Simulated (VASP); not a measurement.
Set up this calculation in VASP 6.6.1, as the native input.

```
Task                   : single point
Functional             : PBE
Potentials or basis    : VASP PAW PBE potentials, release 64 (C, O, H)
Cutoff                 : 520 eV
k mesh                 : 1 × 1 × 1
Occupations            : fermi-dirac, width 0.05 eV
Spin                   : no spin polarisation
Dipole correction      : no
Further INCAR settings : LREAL = Auto; ALGO = Fast; EDIFF = 1e-06; NBANDS = 92
```

The structure of H6C5O7 lies in POSCAR:

```
H6C5O7
1.0
    6.3957250000      0.0000000000      0.0000000000
    0.0000000000      6.3957250000      0.0000000000
    0.0000000000      0.0000000000      6.3957250000
C O H
10 14 12
Direct
    0.0417466354      0.1079158344      0.9507600780
   -0.0694839131      0.2204910311      1.1055353381
    0.2273549910      0.6139413436      0.7940772938
    0.1426108846      0.7449038225      0.6267780431
    0.6138631664      0.7908876632      0.5109975804
    0.5050404763      0.9587341545      0.9497281387
    0.3222621360      0.4205621724      0.0964081476
    0.2762782953      0.1516325358      0.4995055291
    0.8697841136      0.7904342354      0.0612440341
    0.6941668067      0.3989070825      0.4599791267
   -0.2801402499      0.2111879419      1.0552673856
    0.0317712222      0.6273565546      0.4825410724
    0.4666085549      0.6874435658      0.4512076426
    0.7272201353      0.9256495550      0.5592485606
    0.5038365471      1.0286558600      0.7852276325
    0.4530057187      0.8485355452      1.0964824160
    0.4054583335      0.2883488580     -0.0025485774
    0.2150968029      0.5312767513      0.1794323552
    0.1480363837      0.2256663631      0.5921455347
    0.4186233773      0.1335579625      0.3768142001
    0.7891990353      0.7157593549     -0.0869643395
    0.8952073455      0.8807289244      0.2152687928
    0.6578613058      0.3319092050      0.6219623264
    0.7286898671      0.4843547839      0.2992467625
   -0.3451055197      0.3060950870      1.1518162523
   -0.0517845905      0.1405626415      1.2590284917
   -0.0201697227      0.3725769948      1.1453900848
    0.1556195740      0.1648288505      0.8655625437
    0.1406564541      0.0008443140      1.0388345340
   -0.0565377655      0.0236095204      0.8517877176
   -0.0148536718      0.7317231432      0.3825680435
    0.0031114534      0.8475505123      0.6664608000
    0.2613620817      0.8143251938      0.5519780791
    0.2531534736      0.7325205508      0.9131411998
    0.0821798936      0.5259450649      0.8266615591
    0.3898697958      0.5506803373      0.7473429517
```

The cell was built by a generator and needn't be a form met in nature.

One way to write it, as run:

INCAR

```
ALGO = Fast
EDIFF = 1E-6
ENCUT = 520
GGA = PE
ISIF = 2
ISMEAR = -1
LASPH = True
LCHARG = False
LREAL = Auto
LWAVE = False
NBANDS = 92
NELM = 100
PREC = Accurate
SIGMA = 0.05
```

KPOINTS

```
k-points
0
Gamma
  1 1 1
```

Potentials or basis: VASP PAW PBE potentials, release 64 (C, O, H).

Run with:

```console
$ cat potpaw_PBE.64/C/POTCAR potpaw_PBE.64/O/POTCAR potpaw_PBE.64/H/POTCAR > POTCAR
$ mpirun -np 1 vasp_gam > vasp.out
```

Results of the run:

```yaml
Pressure: 31.2 GPa
Largest_force: 8.187 eV/Å
Band_gap_on_the_k_mesh: 3.16 eV, direct
```

Caveat: the pressure on the cell as given is tens of GPa; the standard files for N, O and F lose accuracy on very short bonds.

Wall time 38 s on 1 thread of Intel(R) Xeon(R) Platinum 8488C (Sapphire Rapids), on a shared host, peak memory 0.3 GiB.
